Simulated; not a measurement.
KF built on the rocksalt prototype, relaxed with r2SCAN, was run in a plane-wave code under altered settings. All numbers are computed, without spin polarisation but where a row says otherwise.

```
CELL_PARAMETERS angstrom
0.00000 2.65896 2.65896
2.65896 0.00000 2.65896
2.65896 2.65896 0.00000
ATOMIC_POSITIONS crystal
K 0.00000 0.00000 0.00000
F 0.50000 0.50000 0.50000
```

The base run's other keys:
```yaml
kpoints:
  mp_grid: { grid: [4, 4, 4] }
hamiltonian:
  xc: hse06
scf:
  occupations: { method: fixed }
  n_extra_bands: 4
```

It takes 13 iterations with 725 plane waves at 420 eV and 8 k points, and leaves a mean stress of +0.99 GPa. The gap over this mesh is 8.263 eV.

Outcomes, with energy and stress as changes against the base:
```csv
setting,outcome,ΔF (meV/atom),Δ mean stress (GPa),gap on the mesh (eV),iterations
"PBE hybrid, exx coeff 0.1, omega 0.2078 1/Å",converged,–,+0.6,7.050,9
"PBE hybrid, exx coeff 0.3, unscreened",converged,–,-0.3,9.607,12
"PBE hybrid, exx coeff 0.4, omega 0.5 1/Å",converged,–,-0.5,8.300,13
"PBE hybrid, exx coeff 0.2, omega 0.5 1/Å",converged,–,+0.2,7.264,11
scf.convergence.dr2_threshold: 0.0,refused,–,–,–,–
```
A dash marks a value that wasn't obtained or can't be compared. Stress is positive in compression.

- PBE hybrid, exx coeff 0.1, omega 0.2078 1/Å. That is 10 % exact exchange, screened with ω = 0.2078 1/Å, against HSE06's 25 % screened at 0.208 1/Å. The mean stress moves by +0.6 GPa and the gap on the mesh by -1.213 eV (to 7.050). Totals of different functionals aren't comparable.
- PBE hybrid, exx coeff 0.3, unscreened. That is 30 % exact exchange, at all ranges, against HSE06's 25 % screened at 0.208 1/Å. The mean stress moves by -0.3 GPa and the gap on the mesh by +1.344 eV (to 9.607). Totals of different functionals aren't comparable.
- PBE hybrid, exx coeff 0.4, omega 0.5 1/Å. That is 40 % exact exchange, screened with ω = 0.5 1/Å, against HSE06's 25 % screened at 0.208 1/Å. The mean stress moves by -0.5 GPa and the gap on the mesh by +0.037 eV (to 8.300). Totals of different functionals aren't comparable.
- PBE hybrid, exx coeff 0.2, omega 0.5 1/Å. That is 20 % exact exchange, screened with ω = 0.5 1/Å, against HSE06's 25 % screened at 0.208 1/Å. The mean stress moves by +0.2 GPa and the gap on the mesh by -0.999 eV (to 7.264). Totals of different functionals aren't comparable.
- scf.convergence.dr2_threshold: 0.0. The input is refused before any iteration. Error: invalid value for `scf.convergence.dr2_threshold`: must be finite and > 0; got 0 eV

The program warns that its thresholds are loose for a hybrid's stress.

The meshes of the hybrids are coarse, so their gaps aren't converged to the digits shown.

Time and hardware: 5 of the runs behind this (inputs of 2 atoms) took 2.5 to 2.8 s of wall time each (median 2.6 s), on 4 threads (processor not recorded). Of these: HSE06 single point, 2.6 s. Launch command: `dft run input.yaml --threads 4 --pin off --max-ram 3686MiB --backend cpu --events-out ev --progress --plain --runs-dir out`. The program was a development build.
